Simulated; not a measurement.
An input:

```yaml
crystal:
  lattice:
    - [3.3858533678, 0.0, 0.0]
    - [0.0, 3.3858533678, 0.0]
    - [0.0, 0.0, 3.3858533678]
  atoms:
    - { symbol: La, position: [0.0, 0.0, 0.0] }
hamiltonian:
  xc: rpbe
  pseudopotentials:
    kind: paw
    paw:
      La: "pseudopotentials/La.paw"
basis:
  ecutwfc: 420
  fft_grid_basis: typed
kpoints:
  mp_grid: { grid: [11, 11, 11], shift: [0, 0, 0] }
magnetization:
  spin_polarized: false
scf:
  occupations: { method: fermi_dirac, width: 0.1 }
  lower_state_search: "off"
output:
  stress: true
```

Output

```
Engine: dft, x86_64-unknown-linux-gnu
Pseudopotentials: kind: paw
Pseudopotential: La, paw, valence charge 11, recommended cutoff 420 eV (normal) 
Functional definition: RPBE
  parameter kappa = 0.804
  parameter beta = 0.06672455060314922
  exchange = rpbe_x(kappa = kappa, mu = beta*pi^2/3)
  correlation = pbe_c(beta = beta)
Crystal: 1 atoms, lattice volume = 38.815 Å³
Basis set: ecut = 420 eV, 751 PW (Γ)
Bands: 10, of which v1, the nominal top of the filled ones, is band 6 counted from 1 (5 counted from 0)
Symmetry: 48 space group operations
Space group: Pm-3m (ITA 221), of the structure as read, at distance tolerance 3.4e-5 Å
k-points: 56 of 1331
Non-local potential: La, projectors of the file, l = 0: 3, l = 1: 2, l = 2: 2, l = 3: 3
PAW form: soft (Blöchl's): semilocal exchange-correlation on the pseudo side does not see the compensation charge
PAW frozen core: La, regenerated for the run's functional, and the local potential with it (the file was generated under x = pbe(κ = 0.804, μ = 0.2195149727645171), c = pbe(β = 0.06672455060314922))
PAW one-centre angular grid: La, 590 points (default); XC on 64 Gauss nodes
Initial density: superposition of atomic densities (neutral atoms: chi_scale 0, normalization atom), corrected by the library's trained network
Initial wavefunctions: pseudopotential atomic-orbital guess
Functional: x = rpbe, c = pbe(β = 0.06672455060314922)
SCF iter   1: F=—  HF=-6259.266762 eV  |F-HF|=—  |Δ(HF+E_count)|=         —  Δρ=1.97e-3  dr2=1.23e-3  ethr=1.77e-3  ⟨swp⟩=3.9  Hψ=2656  notcnv=0
SCF iter   2: F=—  HF=-6259.267221 eV  |F-HF|=—  |Δ(HF+E_count)|=   4.59e-4  Δρ=1.31e-3  dr2=6.15e-4  ethr=1.12e-5  ⟨swp⟩=2.4  Hψ=1270  notcnv=0
SCF iter   3: F=—  HF=-6259.267617 eV  |F-HF|=—  |Δ(HF+E_count)|=   3.96e-4  Δρ=2.62e-4  dr2=3.43e-5  ethr=5.59e-6  ⟨swp⟩=2.4  Hψ=728  notcnv=0
SCF iter   4: F=—  HF=-6259.267614 eV  |F-HF|=—  |Δ(HF+E_count)|=   3.45e-6  Δρ=1.33e-4  dr2=3.32e-6  ethr=3.12e-7  ⟨swp⟩=2.2  Hψ=899  notcnv=0
iter 5 did not close the SCF: its close was put off for the readings that it lacked (scf_convergence_deferred on its scf_iter line)
SCF iter   5: F=-6259.267616 eV  HF=-6259.267616 eV  |F-HF|=1.99e-7  |Δ(HF+E_count)|=   2.04e-6  Δρ=2.17e-5  dr2=9.25e-8  ethr=3.02e-8  ⟨swp⟩=2.2  Hψ=921  notcnv=0
SCF iter   6: F=-6259.267616 eV  HF=-6259.267616 eV  |F-HF|=1.81e-8  |Δ(HF+E_count)|=   2.01e-7  Δρ=7.04e-6  dr2=7.26e-9  ethr=8.41e-10  ⟨swp⟩=3.0  Hψ=2035  notcnv=0
SCF 1 converged in 6 iterations: F = -6259.267616 eV  dr2 = 7.26e-9
SCF converged after 6 iterations
Free energy (F): -6259.267616 eV
Harris-Foulkes:  -6259.267616 eV  (|F-HF|=1.81e-8)
Internal energy: -6259.190446 eV  (E = F + TS)
E sigma→0 (E₀):  -6259.229031 eV
Entropy (-TS):   -0.077169 eV (-77.169 meV/atom)
Fermi energy:    10.420356 eV
--- Per-component energies (eV) ---
  E_band       = -53.475592
  E_kinetic    = 193.761444
  E_local      = -372.604516  (includes V_loc(G=0)·N_el)
  E_nonlocal   = 94.217479
  E_hartree    = 120.349566
  E_xc         = -139.475192
  E_vxc        = -147.421723  (∫ρ·V_xc dr)
  E_paw        = -5425.347690  (= ΣΔE_a)
  E_vpaw       = -62.126940  (= ΣTr[D̂ρ^β])
  E_aug_tail   = -0.000000  (compensation charges beyond the density's cutoff)
  E_ewald      = -730.035368
  E_core_change = -0.056169  (= ΣΔE_core)
  E_smearing   = -0.077169  (= −TS)
  E_closure    = 0.000000  (closes the sum)
  Σ components = -6259.267616   (vs F -6259.267616, Δ=0.00e0)
--- Stress (GPa, compression-positive) ---
        0.076583       0.000000       0.000000
        0.000000       0.076583       0.000000
        0.000000       0.000000       0.076583
  P = ⅓ Tr σ = 0.0766 GPa (0.766 kbar)
```

Command:

```sh
dft run input.yaml --threads 2 --pin off --max-ram 5120MiB --backend cpu --events-out ev --progress --plain --runs-dir out
```

On 2 threads of Intel(R) Xeon(R) Platinum 8488C (Sapphire Rapids) (shared host) this took about 0.63 s of wall time and 0.99 s of CPU time.
